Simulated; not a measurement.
All numbers below come from DFT PBE, scalar-relativistic, plane waves, PAW, and for the lanthanide a 4f-in-core norm-conserving potential. Cutoff 690 eV, Γ-centred meshes of about 0.25 Å⁻¹ or finer for metals and 0.3 Å⁻¹ for insulators (2π included), Gaussian smearing. No spin polarisation.

These are static total energies at zero pressure.

Two forms of Tb5O were relaxed alike.

A.

```
CELL_PARAMETERS angstrom
3.28684 0.00000 0.00000
0.00000 3.28684 0.00000
0.00000 0.00000 14.04807
ATOMIC_POSITIONS crystal
Tb 0.50000 0.50000 0.30644
Tb 0.50000 0.50000 0.69356
Tb 0.00000 0.00000 0.10963
Tb 0.00000 0.00000 0.89037
Tb 0.00000 0.00000 0.50000
O 0.50000 0.50000 0.00000
```

B.

```
CELL_PARAMETERS angstrom
3.16399 1.82673 5.37782
-3.16399 1.82673 5.37782
0.00000 -3.65346 5.37782
ATOMIC_POSITIONS crystal
Tb 0.65989 0.65989 0.65989
Tb 0.34011 0.34011 0.34011
Tb 0.15039 0.84961 0.50000
Tb 0.50000 0.15039 0.84961
Tb 0.84961 0.50000 0.15039
O 0.50000 0.50000 0.50000
```

Question: Which is lower in energy, and by how much?

Answer: B is lower, by 47 meV/atom. A has space group P4/mmm (No. 123), 25.3 Å³/atom and no gap on its mesh; B has space group R32 (No. 155), 31.1 Å³/atom and no gap. Counting Tb atoms around O (those within 1.25 times the shortest such distance or 1.15 times the sum of covalent radii; a plus sign parts nearer from farther groups), A has O 8 and B has O 3+2. The lower one is the more open, so pressure narrows the difference. Both come from trial cells of a structure search, whose lowest cell (Cc, 28.3 Å³/atom) lies 0.32 eV/atom below the lower of the two.

Cells relaxed within their symmetry can be saddle points. Some structure types and database cells were kept out of the candidates from the start, so a known form may be missing.

The lanthanide is trivalent by construction, without f bands, f moments or other valences.

Run times: 3 of the runs behind this (PBE cell relaxation; inputs of 6 to 12 atoms) took 3 to 6 min of wall time each, on 1 to 4 threads of Intel Xeon Platinum 8375C (Ice Lake). Launch command of the longest: `dft run input.yaml --threads 4 --pin off --max-ram 11264MiB --backend cpu --events-out ev --progress --plain --runs-dir out`. The hosts were shared with other jobs. The program was a development build.
